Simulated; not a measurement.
# Polymorphs of ScAl₃As₄

The calculation used an electronic-structure code, DFT PBE, scalar-relativistic, plane waves, PAW. All cells share a 420 eV cutoff and Γ-centred k meshes spaced at most about 0.3 Å⁻¹ (about 0.25 or finer for metals, 2π included). No spin polarisation.

Formation energies are uncorrected and refer to the elements' standard structures at the same level.

Temperature and zero-point effects are left out. The comparison covers the computed candidates alone. Kohn–Sham gaps at this level usually fall short of measured ones. The reference form of As is held partly by dispersion forces, which this level lacks.

Invented guesses were relaxed alike, and ends that match in structure were merged. ΔE counts from the first row. Coordination counts As atoms around Al and Sc (those within 1.25 times the shortest such distance or 1.15 times the sum of covalent radii, 1.27 where that leaves under three; a plus sign parts nearer from farther groups). The ends were matched against large subsets of the Crystallography Open Database and the Materials Project, so a missing match doesn't prove that a structure is unreported.

| # | reached from | type and space group | atoms | Å³/atom | coordination | ΔE (meV/atom) | gap on mesh (eV) | in databases |
| --- | --- | --- | --- | --- | --- | --- | --- | --- |
| 1 | a cell proposed by chemical analogy | P3m1 (No. 156) | 8 | 23.3 | Sc 3+3, Al 4 | 0 | 0.81 | no match |
| 2 | In3GaN4 type (P3m1) | P3m1 (No. 156) | 8 | 24.8 | Sc 4, Al 4 | 33 | 1.27 | no match |
| 3 | a cell proposed by chemical analogy | Pmn2_1 (No. 31) | 16 | 24.8 | Sc 4, Al 4 | 39 | 1.52 | no match |
| 4 | a cell proposed by chemical analogy | I-42m (No. 121) | 8 | 24.8 | Sc 4, Al 4 | 46 | 1.61 | no match |
| 5 | AlGa3N4 type (P-43m) | P-43m (No. 215) | 8 | 24.9 | Sc 4, Al 4 | 54 | 1.66 | no match |
| 6 | Mn3CrP4 type (Pm), changed on relaxing | P2/m (No. 10) | 8 | 19.2 | Sc 6, Al 6 | 89 | 0.00 | no match |

The lowest: Space group P3m1 (No. 156), trigonal, a = 4.009 Å, c = 13.412 Å. Sc has 3 As at 2.62 Å, 3 As at 3.09 Å and 1 Al at 3.12 Å; around Al on its first site lie 4 As at 2.45–2.55 Å and 1 Sc at 3.12 Å; around Al on its second site lie 4 As at 2.45–2.47 Å; Al on its third site is surrounded by 4 As at 2.43–2.47 Å; As on its first site has 3 Al at 2.55 Å and 3 Sc at 3.09 Å; 3 more sites not described. Its energy over the elements is −0.586 eV/atom. A negative formation energy is needed for stability but isn't enough: competing phases decide. An observed structure of this formula, if there is one, may be missing.

```
Sc Al As
1.0
     4.00858    0.00000    0.00000
    -2.00429    3.47154    0.00000
     0.00000    0.00000   13.41200
Sc Al As
1 3 4
Direct
  0.00000 0.00000 0.08572
  0.00000 0.00000 0.31813
  0.66667 0.33333 0.56521
  0.33333 0.66667 0.81230
  0.66667 0.33333 0.23878
  0.00000 0.00000 0.50101
  0.66667 0.33333 0.74812
  0.33333 0.66667 0.99373
```

The second: Space group P3m1 (No. 156), trigonal, a = 4.090 Å, c = 13.679 Å. Sc is surrounded by 4 As at 2.59–2.69 Å; Al on its first site has 4 As at 2.49–2.50 Å; around Al on its second site lie 4 As at 2.50–2.51 Å; As on its first site is surrounded by 3 Al at 2.51 Å and 1 Sc at 2.69 Å; 4 more sites not described. Counting As atoms around Al and Sc, the first has Sc 3+3, Al 4 and the second has Sc 4, Al 4. Cells relaxed within their symmetry can be saddle points. Some candidate types were left out of the draw beforehand, so a known form may be missing.
